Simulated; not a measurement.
# Photoemission of Si(111) with Cl on 75 % of the top atoms and H on the rest

Wanted: the XPS lines and the band structure of Si(111) with Cl on 75 % of the top atoms and H on the rest.

Main program and level: unnamed code; DFT, PBE, plane-wave PAW, default files, scalar-relativistic.

**1. Starting point**

The cell holds 32 atoms: 3 Cl, 5 H and 24 Si. Cell: a = 7.679 Å, b = 7.679 Å, c = 24.594 Å, α = 90.0°, β = 90.0°, γ = 60.0°. It derives from Si. How the cell was made: terminated face; group: Cl; share of top atoms: 0.75; rest: H; oxygen in back bonds: 0; lower face: H. Regions: ad, 4 atoms (3 Cl and 1 H); L1, 4 atoms (4 Si); L2, 4 atoms (4 Si); L3, 4 atoms (4 Si); mid, 4 atoms (4 Si); rest, 12 atoms (8 Si and 4 H). Vacuum lies along c.

**2. Relaxation**

Levels and vacuum steps follow bond lengths, so the atoms are relaxed first. 12 atoms are held to stand for the bulk. A dipole correction cancels the field between unlike faces.

input.yaml reads:

```yaml
crystal:
  lattice:
    - [7.6791796437, 0.0, 0.0]
    - [3.8395898218, 6.6503646517, 0.0]
    - [0.0, 0.0, 24.5937769138]
  atoms:
    - { symbol: Cl, position: [0.0, 0.0, 0.715375153] }
    - { symbol: Cl, position: [0.5, 0.0, 0.715375153] }
    - { symbol: Cl, position: [0.0, 0.5, 0.715375153] }
    - { symbol: H, position: [0.5, 0.5, 0.686506061] }
    - { symbol: Si, position: [0.0, 0.0, 0.630800912] }
    - { symbol: Si, position: [0.5, 0.0, 0.630800912] }
    - { symbol: Si, position: [0.0, 0.5, 0.630800912] }
    - { symbol: Si, position: [0.5, 0.5, 0.630800912] }
    - { symbol: Si, position: [0.833333333, 0.333333333, 0.598932973] }
    - { symbol: Si, position: [0.333333333, 0.333333333, 0.598932973] }
    - { symbol: Si, position: [0.833333333, 0.833333333, 0.598932973] }
    - { symbol: Si, position: [0.333333333, 0.833333333, 0.598932973] }
    - { symbol: Si, position: [0.833333333, 0.333333333, 0.503329155] }
    - { symbol: Si, position: [0.333333333, 0.333333333, 0.503329155] }
    - { symbol: Si, position: [0.833333333, 0.833333333, 0.503329155] }
    - { symbol: Si, position: [0.333333333, 0.833333333, 0.503329155] }
    - { symbol: Si, position: [0.166666667, 0.166666667, 0.471461216] }
    - { symbol: Si, position: [0.666666667, 0.166666667, 0.471461216] }
    - { symbol: Si, position: [0.166666667, 0.666666667, 0.471461216] }
    - { symbol: Si, position: [0.666666667, 0.666666667, 0.471461216] }
    - { symbol: Si, position: [0.166666667, 0.166666667, 0.375857398] }
    - { symbol: Si, position: [0.666666667, 0.166666667, 0.375857398] }
    - { symbol: Si, position: [0.166666667, 0.666666667, 0.375857398] }
    - { symbol: Si, position: [0.666666667, 0.666666667, 0.375857398] }
    - { symbol: Si, position: [0.0, 0.0, 0.343989458] }
    - { symbol: Si, position: [0.5, 0.0, 0.343989458] }
    - { symbol: Si, position: [0.0, 0.5, 0.343989458] }
    - { symbol: Si, position: [0.5, 0.5, 0.343989458] }
    - { symbol: H, position: [0.0, 0.0, 0.284624847] }
    - { symbol: H, position: [0.5, 0.0, 0.284624847] }
    - { symbol: H, position: [0.0, 0.5, 0.284624847] }
    - { symbol: H, position: [0.5, 0.5, 0.284624847] }
kpoints:
  mp_grid: { grid: [3, 3, 1] }
scf:
  occupations: { method: fermi_dirac, width: 0.02 }
  n_extra_bands: 23
hamiltonian:
  xc: pbe
  pseudopotentials: { kind: paw }
output:
  forces: true
  write_potential: true
  volumetric_format: []
efield:
  axis: 3
  dipole_correction: true
relax:
  f_tol: 0.03
  max_steps: 70
  constraints: [{ sites: [20, 21, 22, 23, 24, 25, 26, 27, 28, 29, 30, 31] }]
```

Started as:

```sh
$ dft run input.yaml --threads 4 --pin off --max-ram 11264MiB --backend cpu --events-out ev --progress --plain --runs-dir out
```

Numbers of over 12 decimals in the logs are rounded to 6 here.

Output:

```text
scf.n_extra_bands = 23 over 61 filled bands (N_el = 122.0): the run solves 84 bands
Engine: dft, aarch64-unknown-linux-gnu
Pseudopotentials: kind: paw
Pseudopotential: Cl, paw, valence charge 7, recommended cutoff 420 eV (normal), Cl.paw
Pseudopotential: H, paw, valence charge 1, recommended cutoff 420 eV (normal), H.paw
Pseudopotential: Si, paw, valence charge 4, recommended cutoff 420 eV (normal), Si.paw
Functional definition: PBE
  parameter kappa = 0.804
  parameter beta = 0.066725
  exchange = pbe_x(kappa = kappa, mu = beta*pi^2/3)
  correlation = pbe_c(beta = beta)
Crystal: 32 atoms, lattice volume = 1255.988 Å³
Basis set: ecut = 420 eV, 24521 PW (Γ), exchange–correlation on 108×108×360 points (8 copies of the dense FFT grid, shifted against one another)
Bands: 84, of which v1, the nominal top of the filled ones, is band 61 counted from 1 (60 counted from 0)
Symmetry: 6 space group operations
Space group: P3m1 (ITA 156), of the structure as read, at distance tolerance 1.1e-4 Å
k-points: 3 of 9 (time reversal used)
Non-local potential: Cl, projectors of the file, l = 0: 2, l = 1: 2, l = 2: 2
Non-local potential: H, projectors of the file, l = 0: 2, l = 1: 1
Non-local potential: Si, projectors of the file, l = 0: 2, l = 1: 2, l = 2: 2
PAW form: soft (Blöchl's): semilocal exchange-correlation on the pseudo side does not see the compensation charge
PAW one-centre angular grid: Cl, 110 points (default); XC on 64 Gauss nodes
PAW one-centre angular grid: H, 110 points (default); XC on 64 Gauss nodes
PAW one-centre angular grid: Si, 110 points (default); XC on 64 Gauss nodes
Initial density: superposition of atomic densities (neutral atoms: chi_scale 0, normalization atom), corrected by the library's trained network
Initial wavefunctions: pseudopotential atomic-orbital guess
Functional: x = pbe(κ = 0.804, μ = 0.219515), c = pbe(β = 0.066725)
SCF iter   1: F=—  HF=-18580.664418 eV  |F-HF|=—  |Δ(HF+E_count)|=         —  Δρ=1.83e-3  dr2=4.65e-1  ethr=1.77e-3  p=-0.332 e·Å  D=-4.78e-2 V/Å  ΔV_dip=1.18 eV  dr2_dipole=1.77e-2  V_vac-E_F(+/−)=4.86/3.68 eV  ⟨swp⟩=9.0  Hψ=1418  notcnv=0  defer=9
efield: sawtooth ramp at fractional position 0.9500 (placed from the atoms, in the widest stretch of the axis that holds none; the zero of the levels goes with the place), width 0.1000; the density the first Hamiltonian is built on has a dipole p = -0.332 e·Å; the dipole correction subtracts the counter field D = -4.78e-2 V/Å, which shifts the + side's vacuum level by +1.18 eV against the − side's; the planar-averaged density in the ramp window peaks in size at 2.1e-5 e/Å³
preconditioner: auto → Resta (q_TF=auto, 1.850 Å⁻¹)  ε∞=3.0  [insulator: Δε(μ)=1.067 eV  Ē_g=8.269 eV  σ=0.020 eV  W_gap=1.00  n_scr=134 (ndim 8)  ℏωp=11.6 eV  f_vac=0.483  D(μ)=0.00/eV (n_scr^D=0)  ε∞_Penn≈3.0  vacuum switching on, ρ_ref=5.0e-3 e/Å³]
SCF iter   2: F=—  HF=-18580.600515 eV  |F-HF|=—  |Δ(HF+E_count)|=   6.39e-2  Δρ=8.42e-4  dr2=3.70e-2  ethr=3.82e-4  p=-0.250 e·Å  D=-3.61e-2 V/Å  ΔV_dip=0.89 eV  dr2_dipole=7.52e-3  V_vac-E_F(+/−)=5.07/4.18 eV  ⟨swp⟩=4.0  Hψ=377  notcnv=0  defer=40
SCF iter   3: F=—  HF=-18580.597267 eV  |F-HF|=—  |Δ(HF+E_count)|=   3.25e-3  Δρ=4.22e-4  dr2=3.94e-3  ethr=3.03e-5  p=-0.294 e·Å  D=-4.23e-2 V/Å  ΔV_dip=1.04 eV  dr2_dipole=8.05e-4  V_vac-E_F(+/−)=5.10/4.06 eV  ⟨swp⟩=3.0  Hψ=351  notcnv=0  defer=40
SCF iter   4: F=—  HF=-18580.597804 eV  |F-HF|=—  |Δ(HF+E_count)|=   5.36e-4  Δρ=2.08e-4  dr2=1.32e-3  ethr=3.23e-6  p=-0.278 e·Å  D=-4.00e-2 V/Å  ΔV_dip=0.98 eV  dr2_dipole=2.04e-4  V_vac-E_F(+/−)=5.09/4.11 eV  ⟨swp⟩=2.0  Hψ=415  notcnv=0  defer=40
SCF iter   5: F=—  HF=-18580.598213 eV  |F-HF|=—  |Δ(HF+E_count)|=   4.09e-4  Δρ=5.48e-5  dr2=7.64e-5  ethr=1.09e-6  p=-0.283 e·Å  D=-4.08e-2 V/Å  ΔV_dip=1.00 eV  dr2_dipole=2.29e-6  V_vac-E_F(+/−)=5.12/4.12 eV  ⟨swp⟩=2.0  Hψ=337  notcnv=0  defer=40
SCF iter   6: F=-18580.598253 eV  HF=-18580.598249 eV  |F-HF|=3.85e-6  |Δ(HF+E_count)|=   3.61e-5  Δρ=2.10e-5  dr2=7.87e-6  ethr=1.84e-8  p=-0.282 e·Å  D=-4.07e-2 V/Å  ΔV_dip=1.00 eV  dr2_dipole=1.22e-7  V_vac-E_F(+/−)=5.12/4.12 eV  ⟨swp⟩=12.7  Hψ=2470  notcnv=0
SCF 1 converged in 6 iterations: F = -18580.598253 eV  dr2 = 7.87e-6
  greatest PAW one-centre occupation: 0.910 electrons in one spin orbital (limit 2), on the Cl atom at site 2 (counted from 0), in its partial waves of l = 0
relax step   1: F+E_penalty+E_count = -18580.59825263 eV  Δ(F+E_penalty+E_count) = +0.000e0 eV  max|allowed force component| = 2.815e0 eV/Å  Δτ_max = 0.0000 Å  (6 SCF iters, dr2 threshold 2.25e-5 eV, accepted)
Initial density: handed on by an earlier stage of this run
Initial wavefunctions: those handed on with the density
iter 1 solved again at ethr=8.05e-5 eV; its pass at ethr=3.10e-3 eV (dr2=9.82e-2 eV) is discarded
SCF iter   1: F=—  HF=-18580.768851 eV  |F-HF|=—  |Δ(HF+E_count)|=         —  Δρ=3.34e-3  dr2=9.88e-2  ethr=8.05e-5  p=-0.282 e·Å  D=-4.07e-2 V/Å  ΔV_dip=1.00 eV  dr2_dipole=1.05e-3  V_vac-E_F(+/−)=5.09/4.09 eV  ⟨swp⟩=2.0  Hψ=871  notcnv=0  defer=38
efield: sawtooth ramp at fractional position 0.9500 (handed on by an earlier solve), width 0.1000; the density the first Hamiltonian is built on has a dipole p = -0.282 e·Å; the dipole correction subtracts the counter field D = -4.07e-2 V/Å, which shifts the + side's vacuum level by +1.00 eV against the − side's; the planar-averaged density in the ramp window peaks in size at 1.2e-6 e/Å³
preconditioner: auto → Resta (q_TF=auto, 1.850 Å⁻¹)  ε∞=3.0  [insulator: Δε(μ)=1.058 eV  Ē_g=8.235 eV  σ=0.020 eV  W_gap=1.00  n_scr=134 (ndim 8)  ℏωp=11.6 eV  f_vac=0.480  D(μ)=0.00/eV (n_scr^D=0)  ε∞_Penn≈3.0  vacuum switching on, ρ_ref=4.9e-3 e/Å³]
SCF iter   2: F=—  HF=-18580.750739 eV  |F-HF|=—  |Δ(HF+E_count)|=   1.81e-2  Δρ=1.59e-3  dr2=2.07e-2  ethr=8.05e-5  p=-0.303 e·Å  D=-4.36e-2 V/Å  ΔV_dip=1.07 eV  dr2_dipole=6.60e-4  V_vac-E_F(+/−)=5.16/4.08 eV  ⟨swp⟩=2.0  Hψ=378  notcnv=0  defer=38
SCF iter   3: F=—  HF=-18580.748710 eV  |F-HF|=—  |Δ(HF+E_count)|=   2.03e-3  Δρ=4.49e-4  dr2=1.07e-2  ethr=1.70e-5  p=-0.262 e·Å  D=-3.78e-2 V/Å  ΔV_dip=0.93 eV  dr2_dipole=4.84e-3  V_vac-E_F(+/−)=5.05/4.12 eV  ⟨swp⟩=3.3  Hψ=426  notcnv=0  defer=38
SCF iter   4: F=—  HF=-18580.747153 eV  |F-HF|=—  |Δ(HF+E_count)|=   1.56e-3  Δρ=1.07e-4  dr2=4.16e-4  ethr=8.75e-6  p=-0.293 e·Å  D=-4.22e-2 V/Å  ΔV_dip=1.04 eV  dr2_dipole=1.80e-4  V_vac-E_F(+/−)=5.12/4.08 eV  ⟨swp⟩=2.7  Hψ=316  notcnv=0  defer=38
[...]
SCF iter   3: F=—  HF=-18580.775592 eV  |F-HF|=—  |Δ(HF+E_count)|=   3.06e-4  Δρ=3.13e-5  dr2=3.03e-5  ethr=5.45e-8  p=-0.292 e·Å  D=-4.20e-2 V/Å  ΔV_dip=1.03 eV  dr2_dipole=1.33e-5  V_vac-E_F(+/−)=5.13/4.10 eV  ⟨swp⟩=2.0  Hψ=301  notcnv=0  defer=38
SCF iter   4: F=—  HF=-18580.775588 eV  |F-HF|=—  |Δ(HF+E_count)|=   3.80e-6  Δρ=6.44e-6  dr2=9.64e-7  ethr=2.48e-8  p=-0.290 e·Å  D=-4.18e-2 V/Å  ΔV_dip=1.03 eV  dr2_dipole=1.19e-7  V_vac-E_F(+/−)=5.13/4.10 eV  ⟨swp⟩=2.0  Hψ=267  notcnv=0  defer=38
SCF iter   5: F=—  HF=-18580.775588 eV  |F-HF|=—  |Δ(HF+E_count)|=   5.12e-8  Δρ=2.25e-6  dr2=1.21e-7  ethr=7.90e-10  p=-0.290 e·Å  D=-4.18e-2 V/Å  ΔV_dip=1.03 eV  dr2_dipole=5.95e-10  V_vac-E_F(+/−)=5.13/4.10 eV  ⟨swp⟩=2.0  Hψ=364  notcnv=0  defer=38
SCF iter   6: F=-18580.775588 eV  HF=-18580.775588 eV  |F-HF|=1.55e-9  |Δ(HF+E_count)|=   4.63e-8  Δρ=8.63e-7  dr2=2.08e-8  ethr=8.20e-11  p=-0.290 e·Å  D=-4.18e-2 V/Å  ΔV_dip=1.03 eV  dr2_dipole=2.58e-10  V_vac-E_F(+/−)=5.13/4.10 eV  ⟨swp⟩=10.0  Hψ=1713  notcnv=0
SCF 4 converged in 6 iterations: F = -18580.775588 eV  dr2 = 2.08e-8
relax step   4: F+E_penalty+E_count = -18580.77558785 eV  Δ(F+E_penalty+E_count) = -4.772e-4 eV  max|allowed force component| = 6.704e-3 eV/Å  Δτ_max = 0.0061 Å  (6 SCF iters, accepted)
NSCF: frozen V_eff on 3 k-points
the band table was solved once a step of the walk had ended and its energy, with any forces and stress, was formed, with the checks that follow a solve (1657 applications of the Hamiltonian). They found nothing against the state; the energy, forces and stress were not computed again (output.eigenvalues in the input reference)
WARN: The output density's exchange-correlation potential varies sharply where the density is thin. Do not read a vacuum level from v_tot or v_xc, or from such a field of the output density. On a cell that repeats whose density bears no net charge and no dipole along the vacuum's axis use v_es (v_loc + v_h of the components); under efield.dipole_correction with no amplitude use v_es + v_field, which holds any externa [...]
SCF converged after 6 iterations
Free energy (F): -18580.775588 eV
Harris-Foulkes:  -18580.775588 eV  (|F-HF|=1.55e-9)
Internal energy: -18580.775588 eV  (E = F + TS)
E sigma→0 (E₀):  -18580.775588 eV
Fermi energy:    0.270285 eV
Dipole field:    D = -0.041823 V/Å  (p = -0.290296 e·Å, saw-weighted, corrected)
Work function:   Φ+ = 5.1268 eV   Φ− = 4.0982 eV
Levels:          The Fermi level and band energies are counted from a zero that moves with the ramp; work functions are not
--- Per-component energies (eV) ---
  E_band       = -678.967919
  E_kinetic    = 1520.072592
  E_local      = -31606.084224  (includes V_loc(G=0)·N_el)
  E_nonlocal   = 716.523021
  E_hartree    = 15141.990399
  E_xc         = -1688.426845
  E_vxc        = -1542.303183  (∫ρ·V_xc dr)
  E_paw        = -14288.082729  (= ΣΔE_a)
  E_vpaw       = -53.968846  (= ΣTr[D̂ρ^β])
  E_aug_tail   = -0.005850  (compensation charges beyond the density's cutoff)
  E_efield     = 0.006071  (sawtooth field / dipole correction)
  E_vefield    = 2.828469  (∫n·V_field dr)
  E_ewald      = 11623.231979
  E_smearing   = -0.000000  (= −TS)
  E_closure    = 0.000000  (closes the sum)
  Σ components = -18580.775588   (vs F -18580.775588, Δ=0.00e0)
--- Forces (eV/Å), atoms counted from 1 ---
  atom   1  Cl    -0.00150932    -0.00087141    -0.00065801
  atom   2  Cl     0.00150932    -0.00087141    -0.00065801
  atom   3  Cl    -0.00000000     0.00174281    -0.00065801
  atom   4  H      0.00000000     0.00000000     0.00055059
  atom   5  Si    -0.00035827    -0.00020684     0.00670398
  atom   6  Si     0.00035827    -0.00020684     0.00670398
  atom   7  Si    -0.00000000     0.00041369     0.00670398
  atom   8  Si    -0.00000000     0.00000000    -0.00449660
  atom   9  Si     0.00037903    -0.00021884    -0.00338662
  atom  10  Si    -0.00037903    -0.00021884    -0.00338662
  atom  11  Si     0.00000000    -0.00000000    -0.00132926
  atom  12  Si    -0.00000000     0.00043767    -0.00338662
  atom  13  Si     0.00126516    -0.00073044     0.00129537
  atom  14  Si    -0.00126516    -0.00073044     0.00129537
  atom  15  Si    -0.00000000     0.00000000     0.00033553
  atom  16  Si    -0.00000000     0.00146088     0.00129537
  atom  17  Si     0.00000000     0.00000000    -0.00521950
  atom  18  Si    -0.00000000     0.00091889     0.00023471
  atom  19  Si     0.00079578    -0.00045945     0.00023471
  atom  20  Si    -0.00079578    -0.00045945     0.00023471
  atom  21  Si    -0.00000000     0.00000000    -0.05930140
  atom  22  Si    -0.00000000     0.00262620    -0.08190521
  atom  23  Si     0.00227435    -0.00131310    -0.08190521
  atom  24  Si    -0.00227435    -0.00131310    -0.08190521
  atom  25  Si    -0.00156088    -0.00090117     0.85245563
  atom  26  Si     0.00156088    -0.00090117     0.85245563
  atom  27  Si    -0.00000000     0.00180234     0.85245563
  atom  28  Si     0.00000000     0.00000000     0.84702351
  atom  29  H      0.00024685     0.00014252    -0.77534738
  atom  30  H     -0.00024685     0.00014252    -0.77534738
  atom  31  H      0.00000000    -0.00028504    -0.77534738
  atom  32  H     -0.00000000    -0.00000000    -0.77571962
  max |Σ_I F_I| component: 2.07e-5 eV/Å
--- Band table (eV) ---
  k-point 0: bands = [... 57 lower, -0.6837, -0.6837, -0.2605, -0.2605, 0.8057, 0.8057, 0.8189, 1.3324, ... 19 higher]
  k-point 1: bands = [... 57 lower, -1.5460, -1.2602, -1.1352, -0.6411, 0.9516, 1.5498, 1.6296, 1.6748, ... 19 higher]
  k-point 2: bands = [... 57 lower, -1.8698, -1.5651, -1.4897, -1.3926, 1.8282, 2.0573, 2.1346, 2.3535, ... 19 higher]
--- Relaxed structure (4 steps of the walk, 4 accepted, 0 SCFs on fresh bases) ---
  F+E_penalty+E_count = -18580.77558785 eV   max|allowed force component| = 6.704e-3 eV/Å
  atoms:
    - { symbol: Cl, position: [-5.467549928389836e-5, -5.467549928389863e-5, 0.716449] }
    - { symbol: Cl, position: [0.500109, -5.467549928389869e-5, 0.716449] }
    - { symbol: Cl, position: [-5.4675499283896034e-5, 0.500109, 0.716449] }
    - { symbol: H, position: [0.500000, 0.500000, 0.694211] }
    - { symbol: Si, position: [0.000223769, 0.000223769, 0.631787] }
    - { symbol: Si, position: [0.499552, 0.000223769, 0.631787] }
    - { symbol: Si, position: [0.000223769, 0.499552, 0.631787] }
    - { symbol: Si, position: [0.500000, 0.500000, 0.633329] }
    - { symbol: Si, position: [0.831649, 0.334176, 0.600614] }
    - { symbol: Si, position: [0.334176, 0.334176, 0.600614] }
    - { symbol: Si, position: [0.833333, 0.833333, 0.600367] }
    - { symbol: Si, position: [0.334176, 0.831649, 0.600614] }
    - { symbol: Si, position: [0.833423, 0.333288, 0.504401] }
    - { symbol: Si, position: [0.333288, 0.333288, 0.504401] }
    - { symbol: Si, position: [0.833333, 0.833333, 0.504126] }
    - { symbol: Si, position: [0.333288, 0.833423, 0.504401] }
    - { symbol: Si, position: [0.166667, 0.166667, 0.471913] }
    - { symbol: Si, position: [0.666566, 0.166868, 0.471816] }
    - { symbol: Si, position: [0.166868, 0.666566, 0.471816] }
    - { symbol: Si, position: [0.666566, 0.666566, 0.471816] }
    - { symbol: Si, position: [0.166667, 0.166667, 0.375857] }
    - { symbol: Si, position: [0.666667, 0.166667, 0.375857] }
    - { symbol: Si, position: [0.166667, 0.666667, 0.375857] }
    - { symbol: Si, position: [0.666667, 0.666667, 0.375857] }
    - { symbol: Si, position: [0.0, 0.0, 0.343989] }
    - { symbol: Si, position: [0.500000, 0, 0.343989] }
    - { symbol: Si, position: [-2.7755575615628914e-17, 0.500000, 0.343989] }
    - { symbol: Si, position: [0.500000, 0.500000, 0.343989] }
    - { symbol: H, position: [0.0, 0.0, 0.284625] }
    - { symbol: H, position: [0.500000, 0, 0.284625] }
    - { symbol: H, position: [-2.7755575615628914e-17, 0.500000, 0.284625] }
    - { symbol: H, position: [0.500000, 0.500000, 0.284625] }
```

Elapsed: 39 s, on 4 threads of Arm Neoverse V1, shared host; peak memory 1.8 GiB; 2.5 min of CPU time.

Step by step:

```
step  energy less that of the first step (eV)  largest force component (eV/Å)
   1                                   0.0000                          2.8152
   2                                  -0.1488                          1.0730
   3                                  -0.1769                          0.1045
   4                                  -0.1773                          0.0067
```

The run keeps the 6 symmetry operations that it works with, so distortions that break them were not tested.

The atoms that moved most (Å):

```
atom      dx      dy     dz  length
  H4   0.000   0.000  0.189   0.189
 Si8   0.000   0.000  0.062   0.062
Si10   0.010   0.006  0.041   0.043
 Si9  -0.010   0.006  0.041   0.043
Si12   0.000  -0.011  0.041   0.043
Si11   0.000   0.000  0.035   0.035
 Cl3   0.000   0.001  0.026   0.026
 Cl2   0.001   0.000  0.026   0.026
```

This step gave:

```yaml
free_energy: -18580.7756 eV
fermi_energy: 0.2703 eV
symmetry_operations: 6
gap_on_the_k_mesh: 1.066 eV
ionisation_potential_upper_face: 5.657 eV
upper_vacuum_level_less_the_lowest_empty_level_kohn_sham_affinity: 4.591 eV
ionisation_potential_lower_face: 4.629 eV
```

The relaxation ends 5.5 meV an atom lower, with a largest force component of 0.0067 eV/Å on the free atoms.

(Continued in part 2 of 4.)

[Logs are printed without paths, hosts, clocks, repeated set-up lines and the standing remarks that a program may print on its own settings, such as how far it seeks lower states.]

[Hosts, paths, dates, database ids (printed as entryN), source tags and the programs' standing remarks are cut or masked in the printed files.]

[Maps of the electrostatic potential energy from the program leave out the sawtooth potential of an applied field or a dipole correction, so their vacuum need not be flat; work functions include it.]
